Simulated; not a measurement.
Put Al5Cu3 in R-3m (No. 166): Al on 6c, 3a and 6c; Cu on 3b and 6c. This trial cell of Al5Cu3 was written down by chemical analogy.

All numbers below come from DFT PBE, scalar-relativistic, plane waves, PAW. Cutoff 420 eV, Γ-centred mesh, Gaussian smearing, no spin polarisation.

Formation energies are uncorrected and refer to the elements' standard structures at the same level.

Task: Predict the relaxed structure.

Result:

Space group R-3m:H (No. 166). a = 4.121 Å, b = 4.121 Å, c = 25.102 Å, α = 90.00°, β = 90.00°, γ = 120.00°
| atom | site | symmetry | x | y | z |
| --- | --- | --- | --- | --- | --- |
| Al | 6c | 3m | 0.0000 | 0.0000 | 0.8005 |
| Al | 3a | -3m | 0.0000 | 0.0000 | 0.0000 |
| Al | 6c | 3m | 0.6667 | 0.3333 | 0.7373 |
| Cu | 3b | -3m | 0.6667 | 0.3333 | 0.8333 |
| Cu | 6c | 3m | 0.3333 | 0.6667 | 0.9682 |

Around Al on a site of symmetry 3m lie 4 Cu at 2.52–2.56 Å and 6 Al at 2.86–2.90 Å; Al on a site of symmetry -3m is surrounded by 6 Cu at 2.51 Å and 6 Al at 2.97 Å; around Al on a second site of symmetry 3m lie 1 Cu at 2.41 Å, 4 Cu at 2.57 Å and 6 Al at 2.86–2.97 Å; Cu on a site of symmetry -3m has 8 Al at 2.41–2.52 Å; 1 more site not described. Another local minimum with the same sites may exist.

Task: Where does its energy lie, and is it a metal?

Result: The formation energy is −0.19 eV/atom and the gap on the 12×12×12 mesh of the 8-atom cell is 0 eV (a metal). It lies below the elements, which doesn't yet make it stable against other compounds or structures.

The last run used Gaussian smearing of 0.10 eV. A later test with randomly moved atoms came back to the same energy, though modes that don't fit the test's cell weren't probed.

Time and hardware: of two of the runs behind this (PBE cell relaxation; inputs of 8 atoms), the shorter took 32 s of wall time and the longer 4.4 min, on one thread of Arm Neoverse V2. Launch command: `dft run input.yaml --threads 1 --pin off --max-ram 2560MiB --backend cpu --events-out ev --progress --plain --runs-dir out`. The hosts were shared, so the times are rough. The program was a development build.
